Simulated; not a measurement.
# IrSe2 (H1 sheet): a single-point run

Wanted: a converged single-point run for IrSe2 (H1 sheet), and a check of what comes out. The structure is shown as the input types it.

Method: Kohn-Sham DFT, with the functional, basis and potentials that each input names.

**1. The system as given**

The structure is hexagonal, space group P-6m2 (No. 187). The conventional cell has a = 3.495 Å, b = 3.495 Å, c = 18.943 Å, α = 90.00°, β = 90.00°, γ = 120.00°. Ir (site symmetry -6m2) is surrounded by 6 Se at 2.50 Å. Se (site symmetry 3m) is surrounded by 3 Ir at 2.50 Å.

Structure file:

```cif
data_structure
_symmetry_space_group_name_H-M 'P-6m2'
_symmetry_Int_Tables_number 187
_cell_length_a 3.4948
_cell_length_b 3.4948
_cell_length_c 18.9426
_cell_angle_alpha 90.000
_cell_angle_beta 90.000
_cell_angle_gamma 120.000
_cell_volume 200.37
loop_
_atom_site_label
_atom_site_type_symbol
_atom_site_symmetry_multiplicity
_atom_site_Wyckoff_symbol
_atom_site_fract_x
_atom_site_fract_y
_atom_site_fract_z
_atom_site_occupancy
Ir1 Ir 1 b 0.00000 0.00000 0.50000 1
Se1 Se 2 h 0.33333 0.66667 0.57767 1
```

**2. Running it**

Contents of input.yaml:

```yaml
crystal:
  lattice:
    - [3.4948359349, 0.0, 0.0]
    - [-1.7474179675, 3.0266167017, 0.0]
    - [0.0, 0.0, 18.9426]
  atoms:
    - { symbol: Ir, position: [0.0, 0.0, 0.5] }
    - { symbol: Se, position: [0.3333333333, 0.6666666667, 0.5776724731] }
    - { symbol: Se, position: [0.3333333333, 0.6666666667, 0.4223275269] }
kpoints:
  mp_grid: { grid: [12, 12, 1] }
  band_path:
    path:
      - [0.0, 0.0, 0.0]
      - [0.5, 0.0, 0.0]
      - [0.3333333333, 0.3333333333, 0.0]
      - [0.0, 0.0, 0.0]
      - [0.0, 0.0, 0.5]
      - [0.5, 0.0, 0.5]
      - [0.3333333333, 0.3333333333, 0.5]
      - [0.0, 0.0, 0.5]
      - [0.5, 0.0, 0.5]
    npoints: 8
scf:
  occupations: { method: fermi_dirac, width: 0.03 }
  max_iter: 60
hamiltonian:
  xc: pbesol
  pseudopotentials: { kind: all_electron, lapw: { basis_error: 0.001 } }
  hubbard: { sites: [{ species: Ir, l: d, u_eff: -5.0 }] }
output:
  forces: true
  stress: true
  eigenvalues: true
efield:
  axis: 3
  amplitude: 0.3
  dipole_correction: true
```

On the command line:

```bash
> dft run input.yaml --threads 2 --pin off --max-ram 4096MiB --backend cpu --events-out ev --progress --plain --runs-dir out
```

What happens when this is run?

The run converged and reported no error. That alone doesn't make the input a sound one.

In the input, hamiltonian.hubbard.sites is [{species: Ir, l: d, u_eff: -5.0}]. The Hubbard parameter is far from any physical value.

The test: delete hamiltonian.hubbard.sites.

Time and hardware: of two timed runs behind this (inputs of 3 atoms), the shorter took 1.9 min of wall time and the longer 2 min, on 2 threads of Arm Neoverse V1. The hosts were shared, so the times are rough. The program was a development build.
